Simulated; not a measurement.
Calculated with an electronic-structure code: CoBr₂, settings compared

The input file (plane waves):

```yaml
crystal:
  lattice:
    - [3.703085, 0.0, 0.0]
    - [-1.851543, 3.206969, 0.0]
    - [0.0, 0.0, 6.084334]
  atoms:
    - { symbol: Co, position: [0.0, 0.0, 0.0] }
    - { symbol: Br, position: [0.33333, 0.66667, 0.25] }
    - { symbol: Br, position: [0.66667, 0.33333, 0.75] }
  symmetry: { tolerance: 0.0003 }
kpoints:
  mp_grid: { grid: [6, 6, 3], shift: [0, 0, 0] }
magnetization:
  spin_polarized: false
scf:
  occupations: { method: methfessel_paxton, width: 0.0186 }
hamiltonian:
  pseudopotentials: { kind: paw }
  xc: pbe
basis:
  ecutwfc: 420
output:
  forces: true
  stress: true
  eigenvalues: true
```

Launch command:

```bash
dft run input.yaml --threads 1 --pin off --max-ram 2560MiB --backend cpu --events-out ev --progress --plain --runs-dir out
```

Origin of the cell: a known structure type with other elements, at an estimated volume, so it need not be a known compound.

Output of this run (shortened):

```
Warning: the atoms were moved onto the symmetric positions of the space group found under crystal.symmetry.tolerance 3.0e-4 (fractional; no operation is sought that the atoms, as they stand i […]
Pseudopotentials: kind: paw
Pseudopotential: Co, paw, valence charge 17, recommended cutoff 420 eV (normal), Co.paw
Pseudopotential: Br, paw, valence charge 7, recommended cutoff 420 eV (normal), Br.paw
Functional definition: PBE
  exchange = pbe_x(kappa = kappa, mu = beta*pi^2/3)
  correlation = pbe_c(beta = beta)
Crystal: 3 atoms, lattice volume = 72.256 Å³
Basis set: ecut = 420 eV, 1389 PW (Γ), exchange–correlation on 50×50×90 points (8 copies of the dense FFT grid, shifted against one another)
Bands: 20, of which v1, the nominal top of the filled ones, is band 16 counted from 1 (15 counted from 0)
Symmetry: 12 space group operations
Space group: P-3m1 (ITA 164), of the structure as read, at distance tolerance 1.2e-3 Å
[… 5 lines left out …]
Initial density: superposition of atomic densities (neutral atoms: chi_scale 0, normalization atom), corrected by the library's trained network
Functional: x = pbe(κ = 0.804, μ = 0.219515), c = pbe(β = 0.066725)
SCF iter   1: F=—  HF=-10692.595642 eV  Δρ=1.62e-3  dr2=1.06e-3
SCF iter   2: F=—  HF=-10692.597079 eV  S|Δr|=    0.00e0  Δρ=1.14e-3  dr2=7.71e-4  defer=8
SCF iter   3: F=—  HF=-10692.597006 eV  S|Δr|=    0.00e0  Δρ=1.11e-3  dr2=6.52e-4  defer=8
SCF iter   4: F=—  HF=-10692.596990 eV  S|Δr|=    0.00e0  Δρ=9.53e-4  dr2=5.12e-4  defer=8
SCF iter   5: F=—  HF=-10692.596968 eV  S|Δr|=    0.00e0  Δρ=6.80e-4  dr2=3.03e-4  defer=8
SCF iter   6: F=—  HF=-10692.596954 eV  S|Δr|=    0.00e0  Δρ=3.59e-4  dr2=1.01e-4  defer=8
SCF iter   7: F=—  HF=-10692.596947 eV  S|Δr|=    0.00e0  Δρ=9.34e-5  dr2=6.53e-6  defer=8
SCF iter   8: F=—  HF=-10692.596934 eV  S|Δr|=    0.00e0  Δρ=1.94e-5  dr2=2.19e-7  defer=8
SCF iter   9: F=-10692.596934 eV  HF=-10692.596935 eV  S|Δr|=    0.00e0  Δρ=8.34e-6  dr2=6.82e-8
SCF 1 converged in 9 iterations: F = -10692.596934 eV  dr2 = 6.82e-8
SCF converged after 9 iterations
Stability not checked: this state was not tested for a lower state beside it, because cold or Methfessel-Paxton smearing, or corrected tetrahedra, fill the levels in a way that the test cannot read (fill_not_monotonic; […]
Free energy (F): -10692.596934 eV
Harris-Foulkes:  -10692.596935 eV  (|F-HF|=5.53e-8)
Internal energy: -10692.596139 eV  (E = F + TS)
E sigma→0 (E₀):  -10692.596736 eV
Entropy (-TS):   -0.000796 eV (-0.265 meV/atom)
Fermi energy:    6.269134 eV
--- Per-component energies (eV) ---
  E_band       = -453.789977
  E_kinetic    = 709.388315
  E_local      = -5331.467644  (includes V_loc(G=0)·N_el)
  E_nonlocal   = 606.324824
  E_hartree    = 2243.271693
  E_xc         = -681.556381
  E_vxc        = -403.953423  (∫ρ·V_xc dr)
  E_paw        = -6014.075308  (= ΣΔE_a)
  E_vpaw       = -520.604647  (= ΣTr[D̂ρ^β])
  E_aug_tail   = 0.000069  (compensation charges beyond the density's cutoff)
  E_ewald      = -2224.481707
  E_smearing   = -0.000796  (= −TS)
  Σ components = -10692.596934   (vs F -10692.596934, Δ=0.00e0)
--- Forces (eV/Å), atoms counted from 1 ---
  atom   1  Co     0.000000     0.000000     0.000000
  atom   2  Br    -0.000000     0.000000    -1.372177
  atom   3  Br     0.000000    -0.000000     1.372177
  max |Σ_I F_I| component: 9.25e-18 eV/Å
--- Stress (GPa, compression-positive) ---
       -5.692148       0.000000      -0.000000
        0.000000      -5.692148       0.000000
       -0.000000       0.000000      -7.674519
  P = ⅓ Tr σ = -6.3529 GPa (-63.529 kbar)
```

The same input was run again with these changes:

1. `hamiltonian.xc` pbe → r2scan; `scf.occupations.width` 0.0186 → 0.001
2. `scf.lower_state_search` default → standard; `scf.occupations.width` 0.0186 → default; `scf.occupations.method` methfessel_paxton → tetrahedron
3. `scf.mixing.algorithm` default → broyden; `scf.mixing.beta` default → 0.5; `basis.ecutrho_ratio` default → 12; `accuracy` default → medium
4. `crystal.atoms[0].symbol` Co → COx; `scf.max_iter` default → 50

```json
{"run": "base", "end": "converged", "SCF iterations": "9", "P (GPa)": "-6.35", "max force component (eV/Å)": "1.372", "moment (μB)": "–", "ΔE(σ→0) (meV/atom)": "0"}
{"run": "1", "end": "converged", "SCF iterations": "13", "P (GPa)": "-7.15", "max force component (eV/Å)": "1.380", "moment (μB)": "–", "ΔE(σ→0) (meV/atom)": "–"}
{"run": "2", "end": "converged", "SCF iterations": "8", "P (GPa)": "-6.40", "max force component (eV/Å)": "1.371", "moment (μB)": "–", "ΔE(σ→0) (meV/atom)": "-1.73"}
{"run": "3", "end": "converged", "SCF iterations": "10", "P (GPa)": "-6.35", "max force component (eV/Å)": "1.372", "moment (μB)": "–", "ΔE(σ→0) (meV/atom)": "0.00"}
{"run": "4", "end": "input refused", "SCF iterations": "0", "P (GPa)": "–", "max force component (eV/Å)": "–", "moment (μB)": "–", "ΔE(σ→0) (meV/atom)": "–"}
```

Energies are compared only where functional, datasets, charge and starting cell are the same.

Caveats of the base run: no spin polarisation, so a magnetic state may lie lower; the k mesh is coarse if the cell is a metal.

Run 1: the cutoff lies below the datasets' advice.
Run 2: forces and stress under tetrahedra may miss the slope of the energy.

The base run took 0.85 s of wall time on 1 CPU thread(s) of a shared host, from the program's own first density.
